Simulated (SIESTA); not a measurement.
The system is CuO.

```
Cu O
1.0
     2.55255    0.00000    0.00000
     0.00000    2.55255    0.00000
     0.00000    0.00000    2.55255
Cu O
1 1
Direct
  0.00000 0.00000 0.00000
  0.50000 0.50000 0.50000
```

Measurements of this composition are mostly on another form, of space group No. 15.

* Program: SIESTA 5.4.2
* Task: relaxation of cell and atoms
* Functional: PBE
* Potentials or basis: PseudoDojo 0.4 standard (PBE files)
* Basis: DZP (energy shift 0.003 Ry; two zetas on semicore shells)
* Grid cutoff: 800 Ry
* Energy shift: 0.003 Ry
* k mesh: 7 × 7 × 7
* Occupations: fermi-dirac, width 0.05 eV
* Spin: no spin polarisation

At the start: pressure 22.8 GPa; volume 8.32 Å³/atom.

How do energy, volume and symmetry change on relaxing?

Over 4 steps the energy falls by 56.2 meV/atom and the volume is 9.22 Å³/atom (+10.9 %); space group Pm-3m (No. 221, to 0.05 Å).

Step by step:
| step | energy change (eV) | largest force (eV/Å) | pressure (GPa) | volume (Å³) |
| --- | --- | --- | --- | --- |
| 1 | 0.0000 | 0.0000 | 22.82 | 16.63 |
| 2 | -0.0507 | 0.0000 | 16.33 | 17.06 |
| 3 | -0.1121 | 0.0000 | 1.52 | 18.30 |
| 4 | -0.1124 | 0.0000 | 0.19 | 18.44 |

Final structure:
```xyz
2
Lattice="2.6419 0.0000 0.0000 0.0000 2.6419 0.0000 0.0000 0.0000 2.6419" Properties=species:S:1:pos:R:3 pbc="T T T"
Cu    0.0000    0.0000    0.0000
O     1.3209    1.3209    1.3209
```

Caveat: short orbitals over semicore shells can move pressures by several GPa; the basis of atomic orbitals isn't converged, which shifts pressures, moduli and gaps; an odd number of electrons without spin polarisation forces a metal; a magnetic or distorted state may lie lower; the run has no spin polarisation.

Timing: the PBE cell relaxation behind this (2 atoms in its input) took 2.5 min of wall time on one thread of AMD EPYC 7R43 (Zen 3). The host was shared with other jobs.
